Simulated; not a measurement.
Computed with DFT PBE, scalar-relativistic, plane waves, PAW. Settings: cutoff 420 eV, Γ-centred meshes spaced at most about 0.3 Å⁻¹, and about 0.25 Å⁻¹ or finer for metals (2π included), Gaussian smearing. No spin polarisation.

Each guess is relaxed in cell and atoms at zero pressure, on a coarse mesh first where it starts far from rest and then on a converged one. The steps can't lower the symmetry of the start, but it can rise. Energies are static (0 K, no zero-point motion).

Two unrelaxed guesses for LiSi3N2:

A.

```yaml
crystal:
  lattice:
    - [2.49624, 1.44120, 3.94941]
    - [-2.49624, 1.44120, 3.94941]
    - [0.00000, -2.88241, 3.94941]
  atoms:
    - { symbol: Li, position: [0.00000, 0.00000, 0.00000] }
    - { symbol: Si, position: [0.00000, 0.50000, 0.00000] }
    - { symbol: Si, position: [0.50000, 0.00000, 0.00000] }
    - { symbol: Si, position: [0.00000, 0.00000, 0.50000] }
    - { symbol: N, position: [0.62569, 0.62569, 0.62569] }
    - { symbol: N, position: [0.37431, 0.37431, 0.37431] }
```

B.

```yaml
crystal:
  lattice:
    - [4.68041, 0.00000, 0.00000]
    - [-2.34020, 4.05335, 0.00000]
    - [0.00000, 0.00000, 4.87605]
  atoms:
    - { symbol: Li, position: [0.00000, 0.00000, 0.00000] }
    - { symbol: Si, position: [0.50000, 0.00000, 0.50000] }
    - { symbol: Si, position: [0.00000, 0.50000, 0.50000] }
    - { symbol: Si, position: [0.50000, 0.50000, 0.50000] }
    - { symbol: N, position: [0.33333, 0.66667, 0.75886] }
    - { symbol: N, position: [0.66667, 0.33333, 0.24114] }
```

Problem. Do they relax into the same structure? If not, which is lower?

Solution. No. A ends lower, by 42 meV/atom. A: R-3m at 14.2 Å³/atom → R-3m at 16.2 Å³/atom; B: P-3m1 at 15.4 Å³/atom → P-3m1 at 15.2 Å³/atom. The shortest distance is 1.87 Å (Si–N) in the end of A and 1.89 Å (Si–N) in the end of B. The end of A and the end of B both hold Si–Si nets. End of A. Conventional cell: a = 4.699 Å, c = 15.250 Å. Li has 6 Si at 2.88 Å and 6 N at 2.99 Å; around Si lie 2 N at 1.87 Å, 4 Si at 2.35 Å and 2 Li at 2.88 Å; around N lie 3 Si at 1.87 Å and 3 Li at 2.99 Å. End of B. Conventional cell: a = 4.673 Å, c = 4.825 Å. Li is surrounded by 6 N at 2.91 Å (long against the sum of covalent radii); Si is surrounded by 2 N at 1.89 Å and 4 Si at 2.34 Å; N has 3 Si at 1.89 Å and 3 Li at 2.91 Å.

Ends held by symmetry can be saddle points. Neither end is the lowest form computed: that has space group P-4m2 (No. 115) and lies 0.83 eV/atom below the better end. Even the lowest of the cells shown lies +0.59 eV/atom against the elements. Weakly bound directions are ill-defined at this level, which has no dispersion term (P-3m1), and this can change margins and order among such cells. In R-3m, P-3m1 an odd number of electrons in the primitive cell allows no gap without spin; a larger cell or a magnetic state could open one. Some types were kept out of the candidates beforehand, so the set may lack a known form.
